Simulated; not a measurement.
**Structure optimisation: palladium, hcp**

Computed with an electronic-structure code, DFT, RPBE, plane waves (420 eV) with PAW, scalar-relativistic. The PAW files were generated under PBE, with cores re-solved for the functional.

k-point mesh 13×13×7, Fermi-Dirac smearing 0.1 eV, no spin polarisation. Cell and atoms relax.

Starting structure:

```
Pd
1.0
     2.75050    0.00000    0.00000
    -1.37525    2.38200    0.00000
     0.00000    0.00000    4.49157
Pd
2
Direct
  0.33333 0.66667 0.25000
  0.66667 0.33333 0.75000
```

Problem. What cell does the relaxation end in?

Solution. P6_3/mmc with a = 2.804 Å, c = 4.667 Å (c/a = 1.665); 15.89 Å³ per atom against 14.71 at the start (8.0 %).

Problem. How much energy does the relaxation gain?

Solution. 47.8 meV per atom.

The RPBE relaxation behind this (2 atoms in its input) took 5.7 s of wall time on 2 threads of Intel Xeon Platinum 8488C (Sapphire Rapids). The host was shared with other jobs. The program was a development build.
